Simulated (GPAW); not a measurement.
# GaF: band structure with PBE

The system is GaF.

```xyz
2
Lattice="2.8877 0.0000 0.0000 0.0000 2.8877 0.0000 0.0000 0.0000 3.9161" Properties=species:S:1:pos:R:3 pbc="T T T"
Ga    0.0000    0.0000    0.0000
F     1.4438    1.4438    1.9581
```

The cell was built by a generator and needn't be a form met in nature.

```yaml
Program: GPAW 26.7.0
Task: band structure
Functional: PBE
Potentials_or_basis: GPAW PAW data sets (gpaw-data 1.2.1)
Cutoff: 800 eV
Basis: pw
k_mesh: 9 × 9 × 7
Occupations: fermi-dirac, width 0.05 eV
Spin: no spin polarisation
Maxiter: 150
Band_path: GXMGZRAZ,XR,MA
Band_points: 100
```

- Pressure: -5.2 GPa
- Band gap along the path: none (metal or under the smearing width)

Stress tensor (GPa, compression positive):
```
  0.05   0.00   0.00
  0.00   0.05   0.00
  0.00   0.00 -15.79
```

Levels at the corners of the path, in eV from the Fermi level:
| point | band 1 | band 2 | band 3 | band 4 | band 5 | band 6 | band 7 | band 8 |
| --- | --- | --- | --- | --- | --- | --- | --- | --- |
| Γ | -21.37 | -6.60 | -3.62 | -1.98 | -1.98 | 5.56 | 9.07 | 10.17 |
| X | -21.13 | -5.50 | -2.87 | -1.77 | -0.87 | -0.63 | 5.67 | 12.09 |
| M | -20.94 | -3.58 | -3.58 | -2.59 | -0.14 | 2.72 | 2.72 | 7.65 |
| Γ | -21.37 | -6.60 | -3.62 | -1.98 | -1.98 | 5.56 | 9.07 | 10.17 |
| Z | -21.32 | -7.65 | -1.92 | -1.92 | -1.08 | 1.62 | 9.87 | 9.87 |
| R | -21.10 | -4.22 | -4.01 | -3.28 | -1.76 | 1.67 | 5.51 | 9.93 |
| A | -20.92 | -3.16 | -3.16 | -2.93 | 0.66 | 1.72 | 1.72 | 5.23 |
| Z | -21.32 | -7.65 | -1.92 | -1.92 | -1.08 | 1.62 | 9.87 | 9.87 |
| X | -21.13 | -5.50 | -2.87 | -1.77 | -0.87 | -0.63 | 5.67 | 12.09 |
| R | -21.10 | -4.22 | -4.01 | -3.28 | -1.76 | 1.67 | 5.51 | 9.93 |
| M | -20.94 | -3.58 | -3.58 | -2.59 | -0.14 | 2.72 | 2.72 | 7.65 |
| A | -20.92 | -3.16 | -3.16 | -2.93 | 0.66 | 1.72 | 1.72 | 5.23 |

It took 38 s on 1 thread of Arm Neoverse V1, with other jobs on the host, peak memory 0.28 GiB.
